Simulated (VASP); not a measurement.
# Si15Ge (F-43m) in VASP: relaxation of cell and atoms with PBE

Aim: the relaxation of cell and atoms of Si15Ge with PBE.

Program: VASP 6.6.1. These are calculated values, not measurements. Logs are shortened: lines on timing, memory, paths and dates and some standing lists are left out, and cuts for length are marked.

**1. Starting point**

It takes space group F-43m (No. 216, cubic). The conventional cell has a = 10.929 Å, b = 10.929 Å, c = 10.929 Å, α = 90.00°, β = 90.00°, γ = 90.00°. Around Si (site symmetry 3m) lie 1 Ge at 2.37 Å and 3 Si at 2.37 Å. Around Si (site symmetry 3m) lie 4 Si at 2.37 Å. Si (site symmetry 2mm) is surrounded by 4 Si at 2.37 Å. Si (site symmetry -43m) has 4 Si at 2.37 Å as nearest neighbours. Ge (site symmetry -43m) has 4 Si at 2.37 Å as nearest neighbours.

The cell comes from a database or a generator and needn't be the stable form of this composition.

**2. Relaxation of cell and atoms, PBE**

The input, INCAR:

```
ALGO = Normal
EDIFF = 1E-6
EDIFFG = -0.02
ENCUT = 400
GGA = PE
IBRION = 2
ISIF = 3
ISMEAR = 0
LASPH = T
LCHARG = F
LREAL = F
LWAVE = F
NELM = 60
NSW = 40
PREC = Accurate
SIGMA = 0.01
```

The input, KPOINTS:

```
k-points
0
Gamma
  6 6 6
```

The input, POSCAR:

```
Si15Ge
1.0
    0.0000000000      5.4644000000      5.4644000000
    5.4644000000      0.0000000000      5.4644000000
    5.4644000000      5.4644000000      0.0000000000
Si Ge
15 1
Direct
    0.0000000000      0.0000000000      0.0000000000
    0.0000000000      0.0000000000      0.5000000000
    0.0000000000      0.5000000000      0.0000000000
    0.0000000000      0.5000000000      0.5000000000
    0.1250000000      0.1250000000      0.6250000000
    0.1250000000      0.6250000000      0.1250000000
    0.1250000000      0.6250000000      0.6250000000
    0.5000000000      0.0000000000      0.0000000000
    0.5000000000      0.0000000000      0.5000000000
    0.5000000000      0.5000000000      0.0000000000
    0.5000000000      0.5000000000      0.5000000000
    0.6250000000      0.1250000000      0.1250000000
    0.6250000000      0.1250000000      0.6250000000
    0.6250000000      0.6250000000      0.1250000000
    0.6250000000      0.6250000000      0.6250000000
    0.1250000000      0.1250000000      0.1250000000
```

Potentials or basis: VASP PAW PBE potentials, release 64 (Si, Ge_d).

The run is started by

```console
cat potpaw_PBE.64/Si/POTCAR potpaw_PBE.64/Ge_d/POTCAR > POTCAR
mpirun -np 1 vasp_std > vasp.out
```

OUTCAR:

```text
EDIFF = 1E-6
   EDIFFG = -0.02
   ENCUT = 400
   GGA = PE
   IBRION = 2
   ISIF = 3
   ISMEAR = 0
   LASPH = T
   LREAL = F
   NELM = 60
   NSW = 40
   PREC = Accurate

 ion  position               nearest neighbor table
   1  0.000  0.000  0.000-   5 2.37   6 2.37  12 2.37  16 2.37
   2  0.000  0.000  0.500-   5 2.37   7 2.37  13 2.37  16 2.37
   3  0.000  0.500  0.000-   6 2.37   7 2.37  14 2.37  16 2.37
   4  0.000  0.500  0.500-   5 2.37   6 2.37   7 2.37  15 2.37
   5  0.125  0.125  0.625-   1 2.37   2 2.37   4 2.37   9 2.37
   6  0.125  0.625  0.125-   1 2.37   3 2.37   4 2.37  10 2.37
[... 8 lines left out ...]
  15  0.625  0.625  0.625-   4 2.37   9 2.37  10 2.37  11 2.37
  16  0.125  0.125  0.125-   1 2.37   2 2.37   3 2.37   8 2.37

  LATTYP: Found a face centered cubic cell.
 ALAT       =    10.9288000000

  Lattice vectors:

 A1 = (   0.0000000000,   5.4644000000,   5.4644000000)
 A2 = (   5.4644000000,   0.0000000000,   5.4644000000)
 A3 = (   5.4644000000,   5.4644000000,   0.0000000000)

Analysis of symmetry for initial positions (statically):
=====================================================================
 Subroutine PRICEL returns:
 Original cell was already a primitive cell.

 Routine SETGRP: Setting up the symmetry group for a
 face centered cubic supercell.

 Subroutine GETGRP returns: Found 24 space group operations
 (whereof  6 operations were pure point group operations)
 out of a pool of 48 trial point group operations.

The static configuration has the point symmetry C_3v.
 The point group associated with its full space group is T_d .

Analysis of symmetry for dynamics (positions and initial velocities):
=====================================================================
 Subroutine PRICEL returns:
 Original cell was already a primitive cell.

 Routine SETGRP: Setting up the symmetry group for a
 face centered cubic supercell.

 Subroutine GETGRP returns: Found 24 space group operations
 (whereof  6 operations were pure point group operations)
 out of a pool of 48 trial point group operations.

The dynamic configuration has the point symmetry C_3v.
 The point group associated with its full space group is T_d .

 Subroutine INISYM returns: Found 24 space group operations
 (whereof  6 operations are pure point group operations),
 and found     1 'primitive' translations

----------------------------------------------------------------------------------------

                                     Primitive cell

  volume of cell :     326.3303

  direct lattice vectors                    reciprocal lattice vectors
     0.000000000  5.464400000  5.464400000    -0.091501354  0.091501354  0.091501354
     5.464400000  0.000000000  5.464400000     0.091501354 -0.091501354  0.091501354
     5.464400000  5.464400000  0.000000000     0.091501354  0.091501354 -0.091501354

  length of vectors
     7.727828590  7.727828590  7.727828590     0.158484994  0.158484994  0.158484994

  position of ions in fractional coordinates (direct lattice)
     0.000000000  0.000000000  0.000000000
     0.000000000  0.000000000  0.500000000
     0.000000000  0.500000000  0.000000000
     0.000000000  0.500000000  0.500000000
     0.125000000  0.125000000  0.625000000
     0.125000000  0.625000000  0.125000000
[... 8 lines left out ...]
     0.625000000  0.625000000  0.625000000
     0.125000000  0.125000000  0.125000000

  ion indices of the primitive-cell ions
   primitive index   ion index
                 1           1
                 2           2
                 3           3
                 4           4
                 5           5
                 6           6
[... 8 lines left out ...]
                15          15
                16          16

----------------------------------------------------------------------------------------

 KPOINTS: k-points

Automatic generation of k-mesh.
 Grid dimensions read from file:
 generate k-points for:    6    6    6

 Generating k-lattice:

  Cartesian coordinates                     Fractional coordinates (reciprocal lattice)
    -0.015250226  0.015250226  0.015250226     0.166666667  0.000000000  0.000000000
     0.015250226 -0.015250226  0.015250226     0.000000000  0.166666667  0.000000000
     0.015250226  0.015250226 -0.015250226     0.000000000  0.000000000  0.166666667

  Length of vectors
     0.026414166  0.026414166  0.026414166

  Shift w.r.t. Gamma in fractional coordinates (k-lattice)
     0.000000000  0.000000000  0.000000000

 Subroutine IBZKPT returns following result:
 ===========================================

 Found     16 irreducible k-points:

 Following reciprocal coordinates:
            Coordinates               Weight
  0.000000  0.000000  0.000000      1.000000
  0.166667  0.000000  0.000000      8.000000
  0.333333  0.000000  0.000000      8.000000
  0.500000  0.000000  0.000000      4.000000
  0.166667  0.166667  0.000000      6.000000
  0.333333  0.166667  0.000000     24.000000
[... 8 lines left out ...]
 -0.333333  0.333333  0.166667     24.000000
 -0.333333  0.500000  0.166667     12.000000
   k-points           NKPTS =     16   k-points in BZ     NKDIM =     16   number of bands    NBANDS=     46
   number of dos      NEDOS =    301   number of ions     NIONS =     16
   total plane-waves  NPLWV = 125000
   dimension x,y,z NGX =    50 NGY =   50 NGZ =   50
   dimension x,y,z NGXF=   100 NGYF=  100 NGZF=  100
   ions per type =              15   1
   NGX,Y,Z   is equivalent  to a cutoff of  10.76, 10.76, 10.76 a.u.
   NGXF,Y,Z  is equivalent  to a cutoff of  21.51, 21.51, 21.51 a.u.
 SYSTEM =  unknown system
   PREC   = accura    normal or accurate (medium, high low for compatibility)
   ISTART =      0    job   : 0-new  1-cont  2-samecut
   ICHARG =      2    charge: 1-file 2-atom 10-const
   ISPIN  =      1    spin polarized calculation?
   LNONCOLLINEAR =      F non collinear calculations
   LSORBIT =      F    spin-orbit coupling
   LASPH  =      T    aspherical Exc in radial PAW
   ENCUT  =  400.0 eV  29.40 Ry    5.42 a.u.  12.60 12.60 12.60*2*pi/ulx,y,z
   NELM   =     60;   NELMIN=  2; NELMDL= -5     # of ELM steps
   EDIFF  = 0.1E-05   stopping-criterion for ELM
   LREAL  =      F    real-space projection
   EDIFFG = -.2E-01   stopping-criterion for IOM
   NSW    =     40    number of steps for IOM
   IBRION =      2    ionic relax: 0-MD 1-quasi-New 2-CG
   NFREE  =      1    steps in history (QN), initial steepest desc. (CG)
   ISIF   =      3    stress and relaxation
   ISYM   =      2    0-nonsym 1-usesym 2-fastsym
   POTIM  = 0.5000    time-step for ionic-motion
   TEBEG  =    0.0;   TEEND  =   0.0 temperature during run
   PSTRESS=    0.0 pullay stress
   NELECT =      74.0000    total number of electrons
   NUPDOWN=      -1.0000    fix difference up-down
   EMIN   =  10.00;   EMAX   =-10.00  energy-range for DOS
   EFERMI =   0.00;   METHOD = LEGACY
   ISMEAR =     0;   SIGMA  =   0.01  broadening in eV -4-tet -1-fermi 0-gaus
   EFERMI_NEDOS =   21; number of points for ismear=-14 and -15
   IALGO  =     38    algorithm
   IMIX   =      4    mixing-type and parameters
     AMIX     =   0.40;   BMIX     =  1.00
     AMIX_MAG =   1.60;   BMIX_MAG =  1.00
  volume/ion in A,a.u.               =      20.40       137.64
  Fermi-wavevector in a.u.,A,eV,Ry     =   0.998312  1.886536 13.559929  0.996627
  Thomas-Fermi vector in A             =   2.130527
   LORBIT       =      0    0 simple, 1 ext, 2 COOP (PROOUT), +10 PAW based schemes
   GGA     = PE    functional components
   LHFCALC =     F    Hartree Fock is set to
   AEXX    =    0.0000 exact exchange contribution
   IVDW    =     0    specifies the selected vdW correction
   LEPSILON=     F    determine dielectric tensor
   LRPA    =     F    only Hartree local field effects (RPA)
 conjugate gradient relaxation of ions
 non-spin polarized calculation
 Gauss-broadening in eV      SIGMA  =   0.01
  energy-cutoff  :      400.00
  volume of cell :      326.33
 maximum number of plane-waves:      5961
   NGX = 25   NGY = 25   NGZ = 25

--------------------------------------- Ionic step        1  -------------------------------------------

 number of electron      74.0000031 magnetization

 Free energy of the ion-electron system (eV)
  ---------------------------------------------------
  ext. energy  EPLUGINS =         0.00000000
  ---------------------------------------------------
  free energy    TOTEN  =       -85.78759705 eV

  energy without entropy =      -85.78759705  energy(sigma->0) =      -85.78759705

------------------------ aborting loop because EDIFF is reached ----------------------------------------

  FORCE on cell =-STRESS in cart. coord.  units (eV):
  Direction    XX          YY          ZZ          XY          YZ          ZX
  --------------------------------------------------------------------------------------
  -------------------------------------------------------------------------------------
  Total        1.8911815      1.8911815      1.8911815     -0.0000000      0.0000000     -0.0000000
  in kB        9.2850949      9.2850949      9.2850949     -0.0000000      0.0000000     -0.0000000
  external PRESSURE =       9.2850949 kB  Pullay stress =       0.0000000 kB

 VOLUME and BASIS-vectors are now :
 -----------------------------------------------------------------------------
  energy-cutoff  :      400.00
  volume of cell :      326.33
      direct lattice vectors                 reciprocal lattice vectors
     0.000000000  5.464400000  5.464400000    -0.091501354  0.091501354  0.091501354
     5.464400000  0.000000000  5.464400000     0.091501354 -0.091501354  0.091501354
     5.464400000  5.464400000  0.000000000     0.091501354  0.091501354 -0.091501354
[... 108 lines left out ...]
      4.11838      1.37180      4.11838         0.000000      0.003797      0.000000
[... 8 lines left out ...]
      6.86396      6.86396      6.86396         0.000000      0.000000      0.000000
      1.37279      1.37279      1.37279         0.000000      0.000000      0.000000
 -----------------------------------------------------------------------------------
    total drift:                               -0.000006     -0.000006     -0.000006

  FREE ENERGIE OF THE ION-ELECTRON SYSTEM (eV)
  ---------------------------------------------------
  free  energy   TOTEN  =       -85.8195716870 eV

  energy  without entropy=      -85.8195716870  energy(sigma->0) =      -85.81957169

--------------------------------------- Ionic step        4  -------------------------------------------

 number of electron      74.0000027 magnetization

 Free energy of the ion-electron system (eV)
  ---------------------------------------------------
  ext. energy  EPLUGINS =         0.00000000
  ---------------------------------------------------
  free energy    TOTEN  =       -85.82401134 eV

  energy without entropy =      -85.82401134  energy(sigma->0) =      -85.82401134

 E-fermi :   5.6711     XC(G=0):  -9.3656

 val. band max:        5.5649403365   @ k =   0.0000   0.0000   0.0000
 cond. band min:       6.1119981488   @ k =   0.0000   0.0000   0.0000
 fundamental gap:      0.5470578124
 Fermi energy:         5.6711168141

 k-point     1 :       0.0000    0.0000    0.0000
  band No.  band energies     occupation
      1     -18.5112      2.00000
      2     -18.5112      2.00000
      3     -18.5112      2.00000
      4     -18.4866      2.00000
      5     -18.4866      2.00000
      6      -6.3163      2.00000
[... 798 lines left out ...]
      8.24074      8.24074     10.94861        -0.000536     -0.000536      0.000536
      8.24074     10.94861      8.24074        -0.000536      0.000536     -0.000536
      5.48301      8.22368      8.22368         0.005383     -0.005383     -0.005383
      4.11201      4.11201      1.36973         0.000000      0.000000      0.011165
      4.11201      1.36973      4.11201         0.000000      0.011165      0.000000
[... 8 lines left out ...]
      6.85334      6.85334      6.85334         0.000000      0.000000      0.000000
      1.37067      1.37067      1.37067         0.000000      0.000000      0.000000
 -----------------------------------------------------------------------------------
    total drift:                               -0.000006     -0.000006     -0.000006

  FREE ENERGIE OF THE ION-ELECTRON SYSTEM (eV)
  ---------------------------------------------------
  free  energy   TOTEN  =       -85.8240113399 eV

  energy  without entropy=      -85.8240113399  energy(sigma->0) =      -85.82401134

 reached required accuracy - stopping structural energy minimisation
```

Wall time 4.5 min (1 thread of Intel Xeon 6975P-C (Granite Rapids), shared host); peak memory 0.43 GiB.

What came out:

- Free energy: -85.8240 eV
- Relaxed volume: 20.60 Å³/atom
- Relaxed cell: a = 7.754 Å, b = 7.754 Å, c = 7.754 Å, α = 60.00°, β = 60.00°, γ = 60.00°
- Space group after relaxing (to 0.05 Å): F-43m (No. 216)
- Energy gained by relaxing: 2.3 meV/atom
- Ionic steps: 4
- Pressure after relaxing: 0.0 GPa
- Band gap on the k mesh: 0.55 eV, direct

Step by step:
```csv
step,energy change (eV),largest force (eV/Å),pressure (GPa),volume (Å³)
1,0.0000,0.4720,0.93,326.33
2,-0.0311,0.0947,-0.57,331.94
3,-0.0320,0.1448,-0.36,331.15
4,-0.0364,0.0112,0.02,329.62
```

Final structure:
```
Si Ge
1.0
     0.00000    5.48267    5.48267
     5.48267    0.00000    5.48267
     5.48267    5.48267    0.00000
Si Ge
15 1
Direct
  0.99847 0.99847 0.99847
  0.99847 0.99847 0.50458
  0.99847 0.50458 0.99847
  0.99991 0.50003 0.50003
  0.12491 0.12491 0.62509
  0.12491 0.62509 0.12491
  0.12491 0.62509 0.62509
  0.50458 0.99847 0.99847
  0.50003 0.99991 0.50003
  0.50003 0.50003 0.99991
  0.50003 0.50003 0.50003
  0.62509 0.12491 0.12491
  0.62509 0.12491 0.62509
  0.62509 0.62509 0.12491
  0.62500 0.62500 0.62500
  0.12500 0.12500 0.12500
```
